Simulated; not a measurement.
Pt, simple cubic: geometry optimisation

Method: DFT, RPBE, plane waves (420 eV) with PAW, scalar-relativistic. The PAW files were generated under PBE, with cores re-solved for the functional.

k-point mesh 12×12×12, Fermi-Dirac smearing 0.1 eV, no spin polarisation. Cell and atoms relax.

Starting structure:

```yaml
crystal:
  lattice:
    - [2.5356188197, 0.0, 0.0]
    - [0.0, 2.5356188197, 0.0]
    - [0.0, 0.0, 2.5356188197]
  atoms:
    - { symbol: Pt, position: [0.0, 0.0, 0.0] }
hamiltonian:
  xc: rpbe
  pseudopotentials:
    kind: paw
    paw:
      Pt: "pseudopotentials/Pt.paw"
basis:
  ecutwfc: 420
  fft_grid_basis: typed
kpoints:
  mp_grid: { grid: [12, 12, 12], shift: [0, 0, 0] }
magnetization:
  spin_polarized: false
scf:
  occupations: { method: fermi_dirac, width: 0.1 }
relax:
  max_steps: 60
  f_tol: 0.01
  cell: {}
output:
  write_density: true
  write_potential: true
  elf: true
  volumetric_format: npy
```

What cell does the relaxation end in?

Pm-3m with a = 2.643 Å; 18.46 Å³ per atom against 16.30 at the start (13.2 %).

How much energy does the relaxation gain?

174.6 meV per atom.

Path of the relaxation (the plane waves are chosen anew near the end, which can shift the energy a little):

```json
{"step": "0", "E − E(final) (meV/atom)": "174.57", "V (Å³/atom)": "16.302", "P (GPa)": "29.52", "max force (eV/Å)": "0.000"}
{"step": "1", "E − E(final) (meV/atom)": "4.23", "V (Å³/atom)": "18.805", "P (GPa)": "-2.96", "max force (eV/Å)": "0.000"}
{"step": "2", "E − E(final) (meV/atom)": "1.08", "V (Å³/atom)": "18.545", "P (GPa)": "-0.73", "max force (eV/Å)": "0.000"}
{"step": "3", "E − E(final) (meV/atom)": "0.85", "V (Å³/atom)": "18.467", "P (GPa)": "-0.02", "max force (eV/Å)": "0.000"}
{"step": "4", "E − E(final) (meV/atom)": "0.00", "V (Å³/atom)": "18.467", "P (GPa)": "-0.05", "max force (eV/Å)": "0.000"}
{"step": "5", "E − E(final) (meV/atom)": "0.00", "V (Å³/atom)": "18.461", "P (GPa)": "0.00", "max force (eV/Å)": "0.000"}
{"step": "6", "E − E(final) (meV/atom)": "0.00", "V (Å³/atom)": "18.461", "P (GPa)": "0.00", "max force (eV/Å)": "0.000"}
```

Time and hardware: the RPBE relaxation behind this needed 5.5 s on 2 threads (processor not recorded). The program was a development build.
